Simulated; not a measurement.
Si₄Ni₃Pt: computed properties

Method: DFT PBE, scalar-relativistic, plane waves, PAW.

Cutoff 420 eV; k points 12×6×8 on the computed 8-atom cell (Γ-centred); Gaussian smearing, width 0.10 eV; no spin polarisation.

The structure is relaxed at this level of theory with its symmetry kept, and needn't be the ground state of this composition.

```cif
data_structure
_symmetry_space_group_name_H-M 'P 1'
_symmetry_Int_Tables_number 1
_cell_length_a 3.3603
_cell_length_b 6.1886
_cell_length_c 4.8194
_cell_angle_alpha 90.000
_cell_angle_beta 90.000
_cell_angle_gamma 90.000
_cell_volume 100.22
loop_
_atom_site_label
_atom_site_type_symbol
_atom_site_fract_x
_atom_site_fract_y
_atom_site_fract_z
_atom_site_occupancy
Si1 Si 0.50000 0.23362 0.15385 1
Si2 Si 0.50000 0.76638 0.15385 1
Si3 Si 0.00000 0.00000 0.84168 1
Si4 Si 0.00000 0.50000 0.83659 1
Ni1 Ni 0.50000 0.23770 0.66684 1
Ni2 Ni 0.50000 0.76230 0.66684 1
Ni3 Ni 0.00000 0.00000 0.34023 1
Pt1 Pt 0.00000 0.50000 0.34014 1
```

**Question.** Formation energy from the elements' standard states (uncorrected)?

**Answer.** -0.463 eV/atom.

**Question.** Kohn–Sham band gap?

**Answer.** none (metal).

**Question.** Density of states at the Fermi level?

**Answer.** 2.2 states/eV per cell.

**Question.** Orbital (Löwdin) character within 0.5 eV of the Fermi level?

**Answer.** Ni 3d 37 %, Si 3p 35 %, Si 3s 12 %, Pt 5d 8 %, unprojected 5 %.

**Question.** Bader charge by site (e)?

**Answer.** Si (2 in the cell) 0.57, Si (1 in the cell) 0.35, Si (1 in the cell) 0.68, Ni (2 in the cell) -0.29, Ni (1 in the cell) -0.33, Pt (1 in the cell) -1.26.

Spin-orbit coupling is left out, which matters for the bands of heavy elements.

A magnetic start lost its moments in a first run, so spin was left out; other magnetic orders weren't tried.

The cell was found from a structure generator's guess, not taken from experiment. Löwdin shares on free-atom orbitals overweight diffuse shells.

Wall time of the runs with 8 atoms in the input, where recorded: PBE single point (2 runs), 29 s to 2 min each; PBE cell relaxation, 2.8 min. They ran on 4 threads of Arm Neoverse V1. Launch command: `dft run input.yaml --threads 4 --pin off --max-ram 8192MiB --backend cpu --events-out ev --progress --plain --runs-dir out`. Each time covers all that its run computed. The hosts were shared, and the program was a development build.
